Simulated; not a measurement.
## Ga started on a Hf site in monoclinic HfO2, 96 atoms, charge −1 (first site at 0.639, 0.521, 0.604 in fractions of the cell)

All numbers come from an electronic-structure code (PAW, plane waves, no spin–orbit coupling) at the single k point (¼, ¼, ¼) without its symmetry partners. The atoms were relaxed with PBEsol in a fixed cell; other functionals are single points on those atoms unless said otherwise. The valence top and gap of the host come from its small cell on a dense mesh, with the band extrema sought between the mesh points, lined up by the mean potential, PBEsol gap 3.97 eV, HSE06 gap 5.67 eV. The charge correction uses an assumed dielectric constant of 18.

Cell: a = 10.192 Å, b = 10.353 Å, c = 10.541 Å, α = 90.00°, β = 99.61°, γ = 90.00°.

Nearest atoms after relaxation, from the placed atom (for vacancies from the middle of the vacant sites): O at 1.92 Å, O at 1.97 Å, O at 2.03 Å, O at 2.07 Å, O at 2.13 Å, O at 2.22 Å, O at 2.66 Å, Hf at 3.15 Å.

Chemical potentials μ are those of reference phases of the elements at zero temperature by the same functional (the usual solids, diamond for C, grey Sn, and the molecules H2, N2, O2, F2, Cl2, Br2 and S8).

```tsv
functional	E(defect) − E(host) − Σ nμ + q·E_VBM (eV)	monopole (eV)	alignment (eV)	formation energy at E_F = VBM (eV)	moment (μB)	wall time, shared host
PBEsol	7.45	0.11	0.20	7.76	0 (no spin)	6.7 s on NVIDIA GB200 (relaxation)
HSE06	8.76	0.11	0.21	9.08	0 (no spin)	51 s on NVIDIA GB200
```

HSE06 one-electron levels near the gap (the ten most localised at most), from the host's valence top, not corrected for the charge's images:

| level (eV) | spin | filling | atoms sharing it | element of the atom with most weight |
| --- | --- | --- | --- | --- |
| -0.29 | both | 2.00 | 13.8 | O |
| -0.16 | both | 2.00 | 33.3 | spread |
| -0.11 | both | 2.00 | 33.8 | spread |
| 5.76 | both | 0.00 | 50.9 | spread |
| 5.88 | both | 0.00 | 57.4 | spread |

All elements are taken at their own reference at once; growth conditions shift these energies, within the limits that competing phases set.

One k point and a cell of this size can leave errors of several tenths of an eV in such numbers.
